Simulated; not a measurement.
# Molecular dynamics of UAs2-type ThAs₂

The computed numbers are results of PBE, scalar-relativistic (no spin polarisation) in a plane-wave PAW code at 420 eV, 2×4×2 k-mesh, Gaussian smearing of 0.05 eV. The datasets are the program's generated set soft_2.

The start was a prototype's sites filled with these elements; the Crystallography Open Database holds the compound in this structure.

A 2×1×1 supercell of the relaxed crystal (12 atoms) starts from its ideal positions with Maxwell–Boltzmann velocities for 300 K; NVT with a Langevin thermostat, time step 3.0 fs.

```xyz
12
Lattice="8.259 0.000 0.000 0.000 4.129 0.000 0.000 0.000 8.535" Properties=species:S:1:pos:R:3 pbc="T T T"
Th    2.065    0.000    2.411
Th    0.000    2.065    6.124
As    2.065    0.000    5.466
As    0.000    2.065    3.069
As    0.000    0.000    0.000
As    2.065    2.065    0.000
Th    6.194    0.000    2.411
Th    4.129    2.065    6.124
As    6.194    0.000    5.466
As    4.129    2.065    3.069
As    4.129    0.000    0.000
As    6.194    2.065    0.000
```

How do temperature, potential energy and pressure develop over the first steps?

Kinetic energy flows into the lattice: the temperature goes from 275 K to a minimum of 106 K at 57 fs and stands at 110 K after 60 fs, with the potential energy 19 meV/atom over the start. Starting from the bottom of their wells, the modes swing together and trade kinetic for potential energy, and the thermostat adds or takes energy besides: kinetic plus potential energy has changed by -2 meV/atom at the last step. On so few atoms its random kicks make the temperature jump from step to step. The run is far too short for thermal averages. The temperature counts 3N degrees of freedom, and the pressure holds the kinetic part.

```tsv
t (fs)	T (K)	E_pot − E_pot(0) (meV/atom)	P (GPa)	rms shift (Å)
0.0	275	0.0	-0.29	0.000
6.0	250	0.8	-0.29	0.017
12.0	221	3.0	-0.27	0.033
18.0	203	5.7	-0.22	0.046
24.0	211	8.9	-0.16	0.059
30.0	171	12.3	-0.11	0.071
36.0	165	15.1	-0.06	0.080
42.0	120	17.2	-0.04	0.088
48.0	121	18.5	-0.01	0.093
54.0	122	19.0	0.01	0.097
60.0	110	19.1	0.02	0.100
```

At t = 54.0 fs the atoms stand as follows. Give the forces (eV/Å).
```xyz
12
Lattice="8.259 0.000 0.000 0.000 4.129 0.000 0.000 0.000 8.535" Properties=species:S:1:pos:R:3 pbc="T T T"
Th    2.038   -0.032    2.385
Th    0.000    2.078    6.116
As    2.066    0.073    5.473
As    0.056    1.999    2.989
As    0.060   -0.061   -0.052
As    2.197    2.105   -0.018
Th    6.205   -0.007    2.367
Th    4.140    2.115    6.160
As    6.227   -0.024    5.338
As    4.007    2.064    3.105
As    4.199   -0.036    0.044
As    6.302    2.108    0.002
```

```tsv
atom	Fx	Fy	Fz
Th1	0.28	0.13	-0.08
Th2	0.13	-0.09	-0.30
As3	0.09	-0.31	0.04
As4	-0.55	0.35	0.28
As5	-0.07	0.22	0.12
As6	-0.30	-0.17	0.06
Th7	-0.23	-0.03	0.19
Th8	0.29	-0.27	-0.37
As9	-0.21	0.30	0.53
As10	0.84	-0.15	-0.13
As11	-0.06	0.19	-0.28
As12	-0.20	-0.17	-0.08
```

Cost: 57 s on 8 threads of AMD EPYC 9B14 (Zen 4), on a shared host, peak memory 1.5 GiB.

These numbers lack spin–orbit coupling. The k-mesh is coarse, so small energy differences aren't converged.
